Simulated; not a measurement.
The calculation used DFT PBE, scalar-relativistic, plane waves, PAW. Several structures of In3GaSb2N2 were relaxed, and the powder pattern of one of them was computed from 10° to 70° in 2θ (λ = 1.5406 Å; lines under 1 % are left out).

Cu Kα1 powder pattern (kinematic, no thermal factors).
| 2θ (°) | relative intensity |
| --- | --- |
| 13.96 | 5 |
| 20.46 | 28 |
| 21.76 | 3 |
| 24.85 | 63 |
| 26.36 | 7 |
| 28.12 | 11 |
| 29.94 | 100 |
| 32.84 | 4 |
| 33.59 | 7 |
| 33.68 | 3 |
| 35.03 | 70 |
| 36.54 | 76 |
| 36.62 | 4 |
| 38.92 | 11 |
| 41.60 | 31 |
| 42.75 | 17 |
| 44.36 | 35 |
| 46.16 | 2 |
| 47.83 | 6 |
| 49.92 | 2 |
| 50.92 | 6 |
| 50.97 | 4 |
| 51.37 | 1 |
| 52.10 | 38 |
| 53.51 | 1 |
| 54.25 | 15 |
| 55.44 | 21 |
| 56.61 | 1 |
| 58.15 | 3 |
| 58.28 | 7 |
| 58.59 | 3 |
| 60.55 | 10 |
| 61.18 | 11 |
| 62.22 | 2 |
| 62.50 | 3 |
| 64.93 | 11 |
| 66.23 | 21 |
| 66.24 | 4 |
| 67.78 | 4 |
| 68.86 | 9 |
| 68.91 | 2 |

Question: Which structure gives it?
A.

```
In Ga Sb N
1.0
     3.33690    0.00000    0.00000
    -1.66845    2.88984    0.00000
     0.00000    0.00000   17.92295
In Ga Sb N
3 1 2 2
Cartesian
  1.6685 0.9633 9.3948
  0.0000 1.9266 3.2323
  0.0000 1.9266 15.4744
  0.0000 0.0000 0.4013
  1.6685 0.9633 12.4885
  0.0000 1.9266 6.1404
  0.0000 0.0000 2.3493
  0.0000 1.9266 17.7300
```

B.

```
In Ga Sb N
1.0
     5.84536    0.00000    0.00000
     0.00000    3.23909    0.00000
    -0.16380    0.00000    9.57614
In Ga Sb N
3 1 2 2
Direct
  0.50772 0.50000 0.86439
  0.94902 0.50000 0.64189
  0.42735 0.00000 0.19944
  0.01161 0.00000 0.96448
  0.44209 0.50000 0.56078
  0.92546 0.00000 0.25382
  0.34922 0.00000 0.97257
  0.88754 0.50000 0.87584
```

C.

```
In Ga Sb N
1.0
     3.37885   -4.33798    0.00000
     3.37885    4.33798    0.00000
     0.00000    0.00000    6.34069
In Ga Sb N
3 1 2 2
Direct
  0.50000 0.00000 0.61478
  0.50000 0.50000 0.95246
  0.00000 0.50000 0.61478
  0.00000 0.00000 0.91406
  0.76643 0.23357 0.20850
  0.23357 0.76643 0.20850
  0.76025 0.76025 0.74346
  0.23975 0.23975 0.74346
```

Answer: C. Its strongest line, at 2θ = 29.94°, has d = λ/(2 sin θ) = 2.982 Å and is the (2 0 1) reflection of the conventional Cmm2 cell with a = 6.758 Å, b = 8.676 Å, c = 6.341 Å. The others have their strongest lines at 31.3° (A); 29.1° (B).

The cells needn't be stable.
